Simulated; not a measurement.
# LuP, one cell by several methods

```
Lu P
1.0
     0.00000    2.76247    2.76247
     2.76247    0.00000    2.76247
     2.76247    2.76247    0.00000
Lu P
1 1
Direct
  0.00000 0.00000 0.00000
  0.50000 0.50000 0.50000
```

Atom numbers follow the list: Lu1, P2.

The cell was built from the rocksalt type and relaxed in the same program, and has space group Fm-3m; it needn't be a known or the stable phase.

Spin–orbit coupling is left out, though it moves levels of the heavy atoms by tenths of an eV or more.

Levels of theory: DFT, PBE, PAW with the program's default frozen-core files, scalar-relativistic; DFT, PBE, all-electron PAW with datasets made for the crystal, scalar-relativistic; DFT, PBE, all-electron LAPW, scalar-relativistic.

For PAW: a Γ-centred 12×12×12 k mesh, Fermi–Dirac smearing of 0.05 eV, cutoff 420 eV, no spin polarisation. The crystal-made all-electron datasets (AE datasets) take a cutoff of 340 eV at this cell. LAPW targets a basis error of 0.25 meV/atom. The runs share mesh, smearing and spin set-up. Plane-wave (PAW) pressures include the program's estimate of the Pulay term.

Stress and pressure are positive in compression.

Levels count from the Fermi level.

```tsv
quantity	PAW	AE datasets	LAPW
pressure (GPa)	0.00	0.00	0.00
highest filled level at Γ (eV)	-4.464	-4.471	-4.471
lowest empty level at Γ (eV)	0.530	0.529	0.530
highest filled level at K (eV)	-1.555	-1.555	-1.555
lowest empty level at K (eV)	1.375	1.375	1.375
```

PAW's pressure differs from the LAPW value by about 0.01 GPa or less. Datasets made for the crystal and LAPW share parts of one code, so their agreement isn't an independent check.

Cost: 3 timed runs behind this (inputs of 2 atoms) took 13 to 17 s of wall time each, on one thread of AMD EPYC 9R14 (Zen 4). Launch command: `dft run input.yaml --threads 1 --pin off --max-ram 2048MiB --backend cpu --events-out ev --progress --plain --runs-dir out`. The hosts were shared with other jobs. The program was a development build.
